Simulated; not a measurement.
Structure relaxation of LiHS

All numbers below come from DFT PBEsol, scalar-relativistic, plane waves, PAW. Cutoff 420 eV, Γ-centred k mesh, Gaussian smearing, no spin polarisation in the final step.

LiHS was placed on the sites of a reported LiBeP cell (P4/nmm, No. 129), with H in place of Be, S in place of P, at a guessed volume.

```
Li H S
1.0
     3.92525    0.00000    0.00000
     0.00000    3.92525    0.00000
     0.00000    0.00000    6.54607
Li H S
2 2 2
Cartesian
  1.9626 0.0000 4.3139
  0.0000 1.9626 2.2322
  0.0000 0.0000 0.0000
  1.9626 1.9626 0.0000
  1.9626 0.0000 1.4336
  0.0000 1.9626 5.1125
```

Cell and atoms relax at zero pressure; the relaxation can't lower the symmetry of the start. After a coarse first stage the cell is made exact in the group found at 0.06 Å.

The zero of energy is the elements' standard structures at the same level (H₂ as a molecule); no fitted shifts are applied.

Problem. What does it relax into?

Solution. It keeps P4/nmm (No. 129). The result has the matlockite structure. Conventional cell: a = 3.500 Å, c = 5.178 Å. Li is coordinated by 4 H at 2.35 Å, 5 S at 2.50–2.51 Å and 1 S at 2.68 Å; around H lie 4 S at 2.08 Å, 4 Li at 2.35 Å and 4 H at 2.48 Å; around S lie 4 H at 2.08 Å, 5 Li at 2.50–2.51 Å and 1 Li at 2.68 Å.

```xyz
6
Lattice="3.5003 0.0000 0.0000 0.0000 3.5003 0.0000 0.0000 0.0000 5.1777" Properties=species:S:1:pos:R:3 pbc="T T T"
Li    1.7501    0.0000    3.6155
Li    0.0000    1.7501    1.5622
H     0.0000    0.0000    0.0000
H     1.7501    1.7501    0.0000
S     1.7501    0.0000    1.1192
S     0.0000    1.7501    4.0585
```

Problem. What are its volume, energy, density and gap?

Solution. The volume per atom is 10.57 Å³ and the density is 2.09 g/cm³. The energy over the elements is -0.30 eV/atom. The gap on the 10×10×8 mesh is 0 eV (a metal).

The final run used a 10×10×8 mesh on its 6-atom cell and 0.10 eV smearing. The k mesh leaves about 4 meV/atom of noise in metals. Symmetry constrained the relaxation, so the result can be a saddle point. The steps took of the order of 60 core-seconds in all.

Closed-shell ions balance this formula, so the missing gap can be the error of a semilocal functional.

Cost: 4 runs of about 1 core-minutes in all, on Intel Xeon Processor @ 2.70GHz (shared hosts).